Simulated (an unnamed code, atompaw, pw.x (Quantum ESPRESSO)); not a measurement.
## Equation-of-state test of one PAW (atompaw) potential (aluminium)

- Element: aluminium
- Generator: atompaw 4.2.0.5
- Type: PAW
- Functional: PBE
- Relativity: scalar-relativistic
- Frozen core: [Ne]
- Valence charge: 3
- Reference configuration: 3s1.5 3p1.5
- Partial waves: 3s (bound): rc 2.50 bohr; 3s channel at 0.25 Ry: rc 2.50 bohr; 3p (bound): rc 2.00 bohr; 3p channel at 1.65 Ry: rc 2.50 bohr; 3d channel at 0.2 Ry: rc 2.50 bohr; 3d channel at 1.15 Ry: rc 2.50 bohr
- Local potential: troulliermartins scheme with l = 3 at 0.5 Ry, radius 1.14 bohr
- Core correction: smooth core density matched at 1.80 bohr
- Augmentation charge: besselshape compensation charge, radius 2.50 bohr; PAW radius 2.50 bohr; waves and projectors: custom polynom2 7 10 vanderbiltortho

Crystal test: bcc Al in pw.x 7.5, no spin, 14³ k-points, Fermi–Dirac smearing 0.01 Ry, cutoffs 40/400 Ry. The reference is all-electron LAPW (unnamed code) with the same functional, mesh and smearing; V0 and B0 come from Birch–Murnaghan fits to the pressures at five volumes. Errors are pseudo minus all-electron; Δ is the rms difference of the E(V) curves that follow from these fits, minima aligned, over ±6 % about the mean V0. Mesh and smearing are coarse, so the numbers serve the comparison and aren't converged zero-temperature values; the lattice is a test structure that the element need not adopt.

All-electron: a0 = 3.237 Å (V0 = 16.96 Å³/atom), B0 = 68.4 GPa.

**Question.** How far does the potential miss the all-electron equation of state?

**Answer.** mean pressure error (GPa): -0.41; a0 (Å): 3.231; a0 error (%): -0.20; B0 error (%): +1.9; Δ (meV/atom): 1.5. The logarithmic derivative shows an extra or strongly shifted pseudo pole above the reference energy (s near 0.78 Ry).

```
V (Å³/atom)  P all-electron (GPa)  P pseudo (GPa)
     16.098                  4.02            3.59
     16.521                  1.91            1.49
     16.945                  0.07           -0.34
     17.369                 -1.53           -1.93
     17.792                 -2.94           -3.32
```

**Question.** At the middle volume, how do free energy and pressure move when the wave cutoff is lowered (ecutrho held at 400 Ry)?

**Answer.**

| cutoff (Ry) | shift of F (meV/atom) | shift of P (GPa) |
| --- | --- | --- |
| 18 | +8.5 | +0.01 |
| 24 | +5.8 | +0.06 |
| 32 | +1.6 | -0.03 |

Input at the middle volume:

```
&control
  calculation='scf', prefix='x', pseudo_dir='./', outdir='./tmp', tstress=.true., disk_io='none'
/
&system
  ibrav=0, nat=1, ntyp=1, ecutwfc=40, ecutrho=400, nbnd=8,
  occupations='smearing', smearing='fd', degauss=0.01
/
&electrons
  conv_thr=1e-09, mixing_beta=0.4, electron_maxstep=70
/
ATOMIC_SPECIES
Al 1.0 Al.UPF
CELL_PARAMETERS angstrom
  -1.61805716 1.61805716 1.61805716
  1.61805716 -1.61805716 1.61805716
  1.61805716 1.61805716 -1.61805716
ATOMIC_POSITIONS crystal
Al 0.0000 0.0000 0.0000
K_POINTS automatic
14 14 14 0 0 0
```

```bash
pw.x < Al.scf.in > Al.scf.out
```

Lines of the output:

```
Message from routine setup:
     using ibrav=0 with symmetry is DISCOURAGED, use correct ibrav instead
     lattice parameter (alat)  =       5.2961  a.u.
     unit-cell volume          =     114.3505 (a.u.)^3
     number of electrons       =         3.00
     number of Kohn-Sham states=            8
     kinetic-energy cutoff     =      40.0000  Ry
     charge density cutoff     =     400.0000  Ry
     scf convergence threshold =      1.0E-09
     Exchange-correlation= SLA PW PBX PBC
     number of k points=   104  Fermi-Dirac smearing, width (Ry)=  0.0100
     iteration #  1     ecut=    40.00 Ry     beta= 0.40
     c_bands:  1 eigenvalues not converged
     c_bands:  1 eigenvalues not converged
     c_bands:  1 eigenvalues not converged
     c_bands:  1 eigenvalues not converged
     c_bands:  1 eigenvalues not converged
     c_bands:  1 eigenvalues not converged
     c_bands:  2 eigenvalues not converged
     c_bands:  2 eigenvalues not converged
     [... 57 repeated lines left out ...]
     total energy              =     -39.51367227 Ry
     estimated scf accuracy    <       0.00056324 Ry
     iteration #  2     ecut=    40.00 Ry     beta= 0.40
     [... 5 repeated lines left out ...]
     total energy              =     -39.53011265 Ry
     estimated scf accuracy    <       0.00268784 Ry
     iteration #  3     ecut=    40.00 Ry     beta= 0.40
     total energy              =     -39.50432389 Ry
     estimated scf accuracy    <       0.00325041 Ry
     iteration #  4     ecut=    40.00 Ry     beta= 0.40
     total energy              =     -39.50464479 Ry
     estimated scf accuracy    <       0.00001472 Ry
     iteration #  5     ecut=    40.00 Ry     beta= 0.40
     [... 1 repeated lines left out ...]
     total energy              =     -39.50467408 Ry
     estimated scf accuracy    <       0.00000173 Ry
     iteration #  6     ecut=    40.00 Ry     beta= 0.40
     total energy              =     -39.50469221 Ry
     estimated scf accuracy    <       0.00000135 Ry
     iteration #  7     ecut=    40.00 Ry     beta= 0.40
     total energy              =     -39.50469334 Ry
     estimated scf accuracy    <       0.00000004 Ry
     iteration #  8     ecut=    40.00 Ry     beta= 0.40
     total energy              =     -39.50469341 Ry
     estimated scf accuracy    <       0.00000001 Ry
     iteration #  9     ecut=    40.00 Ry     beta= 0.40
     total energy              =     -39.50469345 Ry
     estimated scf accuracy    <       0.00000002 Ry
     iteration # 10     ecut=    40.00 Ry     beta= 0.40
     total energy              =     -39.50469345 Ry
     estimated scf accuracy    <          1.6E-09 Ry
     iteration # 11     ecut=    40.00 Ry     beta= 0.40
     the Fermi energy is     7.6386 ev
!    total energy              =     -39.50469345 Ry
     estimated scf accuracy    <          8.9E-10 Ry
     smearing contrib. (-TS)   =      -0.00173888 Ry
     The total energy is F=E-TS. E is the sum of the following terms:
     one-electron contribution =       3.11668256 Ry
     hartree contribution      =       0.00309241 Ry
     xc contribution           =      -1.94033744 Ry
     ewald contribution        =      -5.35586600 Ry
     one-center paw contrib.   =     -35.32652611 Ry
     convergence has been achieved in  11 iterations
          total   stress  (Ry/bohr**3)                   (kbar)     P=       -3.36
     Message from routine punch:
     Nothing written, as per user request (disk_io='none')
```

The run at the middle volume (104 k-points, 11 iterations) took about 13 s on one core of a shared host (Intel(R) Xeon(R) 6975P-C, 192 threads, 756 GiB, load 150).
